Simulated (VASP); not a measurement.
ZnCdSe2, 4 atoms in the cell. Symmetry: P6/mmm, No. 191, hexagonal system. Conventional cell: a = 4.719 Å, b = 4.719 Å, c = 5.836 Å, α = 90.00°, β = 90.00°, γ = 120.00°. Around Zn (site symmetry 6/mmm) lie 2 Cd at 2.92 Å. Cd (site symmetry 6/mmm) is surrounded by 6 Se at 2.72 Å and 2 Zn at 2.92 Å. Se (site symmetry -6m2) has 3 Cd at 2.72 Å and 3 Se at 2.72 Å as nearest neighbours. The cell was built by a generator and needn't be a form met in nature.

```yaml
Program: VASP 6.6.1
Task: relaxation of cell and atoms
Functional: PBE
Potentials_or_basis: VASP PAW PBE potentials, release 64 (Zn, Cd, Se)
Cutoff: 520 eV
k_mesh: 4 × 4 × 3
Occupations: gaussian, width 0.15 eV
Spin: no spin polarisation
Further_INCAR_settings: PREC = Normal; ALGO = Fast; EDIFF = 0.0001; IBRION = 2; EDIFFG = -0.08; NSW = 24; ISIF = 3
```

Potentials or basis: VASP PAW PBE potentials, release 64 (Zn, Cd, Se).

Launch:

```sh
$ cat potpaw_PBE.64/Zn/POTCAR potpaw_PBE.64/Cd/POTCAR potpaw_PBE.64/Se/POTCAR > POTCAR
$ mpirun -np 1 vasp_std > vasp.out
```

Hardware: 1 thread of Intel(R) Xeon(R) 6975P-C (Granite Rapids), with other jobs on the host.

**Question.** Estimate the wall time of this run.

**Answer.** Wall time 32 s on 1 thread of Intel(R) Xeon(R) 6975P-C (Granite Rapids), with other jobs on the host, peak memory 0.18 GiB. Counts: scf iterations 51, k points 8, ion steps 8.
